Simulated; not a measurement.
The calculation used DFT PBE, scalar-relativistic, plane waves, PAW. All cells share a 420 eV cutoff and Γ-centred k meshes spaced at most about 0.3 Å⁻¹ (2π included). No spin polarisation.

Each guess is relaxed in cell and atoms at zero pressure, on a coarse mesh first where it starts far from rest and then on a converged one. The steps can't lower the symmetry of the start, but it can rise. Energies are static (0 K, no zero-point motion).

Two unrelaxed guesses for Mg₃ZnS₄:

A.

```
CELL_PARAMETERS angstrom
5.42980 0.00000 0.00000
0.00000 5.42980 0.00000
0.00000 0.00000 5.42980
ATOMIC_POSITIONS crystal
Mg 0.50000 0.00000 0.50000
Mg 0.50000 0.50000 0.00000
Mg 0.00000 0.50000 0.50000
Zn 0.00000 0.00000 0.00000
S 0.25000 0.75000 0.75000
S 0.25000 0.25000 0.25000
S 0.75000 0.75000 0.25000
S 0.75000 0.25000 0.75000
```

B.

```
CELL_PARAMETERS angstrom
5.42980 0.00000 0.00000
0.00000 5.42980 0.00000
0.00000 0.00000 5.42980
ATOMIC_POSITIONS crystal
Mg 0.50000 0.00000 0.50000
Mg 0.00000 0.50000 0.50000
Mg 0.50000 0.50000 0.00000
Zn 0.00000 0.00000 0.00000
S 0.50000 0.50000 0.50000
S 0.00000 0.50000 0.00000
S 0.50000 0.00000 0.00000
S 0.00000 0.00000 0.50000
```

Problem. Do they relax into the same structure? If not, which is lower?

Solution. No. A ends lower, by 66 meV/atom. A: P-43m at 20.0 Å³/atom → P-43m at 22.4 Å³/atom; B: Pm-3m at 20.0 Å³/atom → Pm-3m at 17.6 Å³/atom. Counting S atoms around Mg and Zn (those within 1.25 times the shortest such distance or 1.15 times the sum of covalent radii, 1.27 where that leaves under three), the end of A has Mg 4, Zn 4 and the end of B has Mg 6, Zn 6. End of A. Conventional cell: a = 5.635 Å. Mg has 4 S at 2.46 Å; Zn has 4 S at 2.38 Å; S is surrounded by 1 Zn at 2.38 Å and 3 Mg at 2.46 Å. End of B. Conventional cell: a = 5.202 Å. Mg is surrounded by 6 S at 2.60 Å; Zn has 6 S at 2.60 Å; S on a site of symmetry 4/mmm has 2 Zn at 2.60 Å and 4 Mg at 2.60 Å; 1 more site not described.

Shaken at random and relaxed again, the end of A came back. Shaken at random and relaxed again, the end of B came back. Neither end is the lowest form computed: that has Mg and Zn ordered on zinc blende sites, space group P-4m2 (No. 115) and lies 2 meV/atom below the better end. Some candidate types were left out of the draw beforehand, so a known form may be missing.
